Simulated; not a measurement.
**CdTe: a single-point run**

Aim: a sound single-point run of CdTe. The structure is shown as the input types it. The cell is built on a prototype (CsCl type) and needn't be the phase found in nature.

Computed with an electronic-structure code (density functional or hybrid calculation with the settings of its input, plane waves (as first typed), unless a step's input says otherwise).

7 further runs of the same task are left out: 7 that didn't finish.

## 1. The structure to begin with

The structure is cubic, space group Pm-3m (No. 221). Conventional cell: a = 3.761 Å, b = 3.761 Å, c = 3.761 Å, α = 90.00°, β = 90.00°, γ = 90.00°. Cd (site symmetry m-3m) is surrounded by 8 Te at 3.26 Å. Around Te (site symmetry m-3m) lie 8 Cd at 3.26 Å.

As a file:

```xyz
2
Lattice="3.7611 0.0000 0.0000 0.0000 3.7611 0.0000 0.0000 0.0000 3.7611" Properties=species:S:1:pos:R:3 pbc="T T T"
Cd    0.0000    0.0000    0.0000
Te    1.8805    1.8805    1.8805
```

## 2. Running it

File input.yaml:

```yaml
crystal:
  lattice:
    - [3.761075369, 0.0, 0.0]
    - [0.0, 3.761075369, 0.0]
    - [0.0, 0.0, 3.761075369]
  atoms:
    - { symbol: Cd, position: [0.0, 0.0, 0.0] }
    - { symbol: Te, position: [0.5, 0.5, 0.5] }
kpoints:
  mp_grid: { grid: [6, 6, 6] }
hamiltonian:
  xc: r2scan
scf:
  occupations: { method: fermi_dirac, width: 0.02 }
  n_extra_bands: 4
  mixing: { beta: 0.005 }
  max_iter: 59
output:
  forces: true
  stress: true
  eigenvalues: true
```

The run is started by

```
$ dft run input.yaml --threads 4 --pin off --max-ram 3686MiB --backend cpu --events-out ev --progress --plain --runs-dir out
```

Q: Will this input give a usable result? If not, why, and what should change?

The program finished normally. That alone doesn't make the input a sound one.

In the input, scf.mixing.beta is 0.005. What could go wrong: mixing too weak. Here it converged all the same; such a setting changes the road, not the converged state.

The test: delete scf.mixing.beta (the default then holds).

Of two timed runs behind this (inputs of 2 atoms), the shorter needed 0.74 s of wall time and the longer 1 s, on 4 threads (processor not recorded). Of these: r2SCAN single point, 0.74 s. The program was a development build.
